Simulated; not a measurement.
GdSe:

```
CELL_PARAMETERS angstrom
0.00000 2.88550 2.88550
2.88550 0.00000 2.88550
2.88550 2.88550 0.00000
ATOMIC_POSITIONS crystal
Gd 0.50000 0.50000 0.50000
Se 0.00000 0.00000 0.00000
```

The cell comes from a database or a generator and needn't be the stable form of this composition.

Base run:

```yaml
Program: an electronic-structure code
Functional: PBEsol
Potentials_or_basis: built-in PAW
Cutoff: "420 eV (not typed: the program's choice for these potentials)"
k_mesh: 6 × 6 × 6
Occupations: gaussian, width 0.05 eV
Spin: collinear spin, ferromagnetic start
Starting_moments: "[7.0, 0.0] μB"
Hubbard_terms: Gd f U = 7 eV
```

Its results: pressure -0.8 GPa; site moments Gd +7.03; Se -0.05 μB.

The run is repeated on the same cell with these changes: moments at the start from [7.0, 0.0] to [4.0, 0.0]; fixed moment from none to 4 μB. What comes out?

Pressure 1.0 GPa; site moments Gd +4.65; Se -0.11 μB.

Caveats: the magnetic or orbital state may not be the lowest; a cell with one magnetic atom can't hold antiferromagnetic order, which such compounds often take; the PAW data sets come from PBE, with cores solved anew for the run's functional, which leaves a small shift of forces and pressure; the total moment is fixed, so each spin has its own Fermi level (some runs); the thresholds are loose for stress (some runs).

Time and hardware: of two timed runs behind this (PBEsol+U single point; inputs of 2 atoms), the shorter needed 3 s of wall time and the longer 91 s, on 2 threads of Arm Neoverse V1. Launch command: `dft run input.yaml --threads 2 --pin off --max-ram 5632MiB --backend cpu --events-out ev --progress --plain --runs-dir out`. The hosts were shared, and the program was a development build.
